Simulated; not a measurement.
Method: DFT PBE, scalar-relativistic, plane waves, PAW. All cells share a 420 eV cutoff and Γ-centred k meshes spaced at most about 0.3 Å⁻¹ (about 0.25 or finer for metals, 2π included). No spin polarisation.

Each guess is relaxed in cell and atoms at zero pressure, on a coarse mesh first where it starts far from rest and then on a converged one. The steps can't lower the symmetry of the start, but it can rise. Energies are static (0 K, no zero-point motion).

Two unrelaxed guesses for Si4F:

Guess 1.

```cif
data_structure
_symmetry_space_group_name_H-M 'Pm-3m'
_symmetry_Int_Tables_number 221
_cell_length_a 4.1971
_cell_length_b 4.1971
_cell_length_c 4.1971
_cell_angle_alpha 90.000
_cell_angle_beta 90.000
_cell_angle_gamma 90.000
_cell_volume 73.93
loop_
_atom_site_label
_atom_site_type_symbol
_atom_site_symmetry_multiplicity
_atom_site_Wyckoff_symbol
_atom_site_fract_x
_atom_site_fract_y
_atom_site_fract_z
_atom_site_occupancy
Si1 Si 1 a 0.00000 0.00000 0.00000 1
Si2 Si 3 c 0.50000 0.50000 0.00000 1
F1 F 1 b 0.50000 0.50000 0.50000 1
```

Guess 2.

```cif
data_structure
_symmetry_space_group_name_H-M 'I4/mmm'
_symmetry_Int_Tables_number 139
_cell_length_a 5.4661
_cell_length_b 5.4661
_cell_length_c 5.6042
_cell_angle_alpha 90.000
_cell_angle_beta 90.000
_cell_angle_gamma 90.000
_cell_volume 167.45
loop_
_atom_site_label
_atom_site_type_symbol
_atom_site_symmetry_multiplicity
_atom_site_Wyckoff_symbol
_atom_site_fract_x
_atom_site_fract_y
_atom_site_fract_z
_atom_site_occupancy
Si1 Si 8 f 0.25000 0.25000 0.25000 1
F1 F 2 b 0.00000 0.00000 0.50000 1
```

Question: Which guess leads to the lower structure, and by how much?

Answer: Guess 2 ends lower, by 0.32 eV/atom. Guess 1: Pm-3m at 14.8 Å³/atom → Pm-3m at 16.8 Å³/atom; Guess 2: I4/mmm at 16.7 Å³/atom → I4/mmm at 19.1 Å³/atom. Counting Si atoms around F (those within 1.25 times the shortest such distance or 1.15 times the sum of covalent radii; the shortest distance is added where it is long for a bond), the end of guess 1 has F 6 from 2.2 Å and the end of guess 2 has F 8 from 2.6 Å. The end of guess 2 holds Si–Si nets (shortest 2.45 Å); in the end of guess 1 the shortest Si–Si distance is 3.10 Å. End of guess 1. Conventional cell: a = 4.379 Å. Si on a site of symmetry m-3m is surrounded by 12 Si at 3.10 Å; Si on a site of symmetry 4/mmm is surrounded by 2 F at 2.19 Å and 12 Si at 3.10 Å; F is surrounded by 6 Si at 2.19 Å. End of guess 2. Conventional cell: a = 4.892 Å, c = 7.964 Å. Si has 4 Si at 2.45 Å and 2 F at 2.64 Å; F is surrounded by 8 Si at 2.64 Å (long contacts).

Ends held by symmetry can be saddle points. Neither end is the lowest form computed: that has space group Pm (No. 6) and lies 0.58 eV/atom below the better end. Even the lowest of the cells shown lies +0.28 eV/atom against the elements. Some candidate types were left out of the draw beforehand, so a known form may be missing.
